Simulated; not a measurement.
The calculation used DFT PBE, scalar-relativistic, plane waves, PAW. Settings: cutoff 420 eV, Γ-centred meshes spaced at most about 0.3 Å⁻¹, and about 0.25 Å⁻¹ or finer for metals (2π included), Gaussian smearing. Cells run with spin keep no moment; the others have no spin polarisation.

Temperature and zero-point effects are left out.

Two relaxed structures of ScTi3N3:

A. Space group P4/mmm (No. 123), tetragonal, a = 3.053 Å, c = 8.555 Å. Sc has 6 N at 2.16–2.24 Å, 8 Ti at 3.00 Å and 4 Sc at 3.05 Å; Ti on a site of symmetry 4mm is surrounded by 5 N at 2.08–2.16 Å and 4 Sc at 3.00 Å; Ti on a site of symmetry 4/mmm is surrounded by 2 N at 2.04 Å; around N on a site of symmetry 4mm lie 1 Ti at 2.04 Å, 4 Ti at 2.16 Å and 1 Sc at 2.24 Å; around N on a site of symmetry 4/mmm lie 2 Ti at 2.08 Å and 4 Sc at 2.16 Å.

B. Space group P4/mmm (No. 123), tetragonal, a = 3.013 Å, c = 8.788 Å. Around Sc lie 2 N at 2.20 Å, 4 Sc at 3.01 Å and 8 Ti at 3.20 Å; Ti on a site of symmetry 4/mmm has 6 N at 2.13–2.20 Å and 12 Ti at 2.93–3.01 Å; Ti on a site of symmetry 4mm is surrounded by 1 N at 2.01 Å, 4 N at 2.14 Å, 8 Ti at 2.93–3.01 Å and 4 Sc at 3.20 Å; around N on a site of symmetry 4/mmm lie 2 Ti at 2.01 Å and 4 Ti at 2.13 Å; N on a site of symmetry 4mm is surrounded by 5 Ti at 2.14–2.20 Å and 1 Sc at 2.20 Å.

**Question.** Which arrangement of the elements on these sites is preferred, and by what margin?

**Answer.** A is lower, by 22 meV/atom. The two share one framework of sites and differ in which element sits where. A has space group P4/mmm (No. 123), 11.4 Å³/atom and no gap on its mesh; B has space group P4/mmm (No. 123), 11.4 Å³/atom and no gap. Counting N atoms around Sc and Ti (those within 1.25 times the shortest such distance or 1.15 times the sum of covalent radii, 1.27 where that leaves under three; a slash parts the counts of unlike sites), A has Sc 6, Ti 2/5 and B has Sc 2, Ti 5/6. Both come from invented guesses.

The k mesh leaves some 4 meV/atom of noise in the energy of each metallic cell.
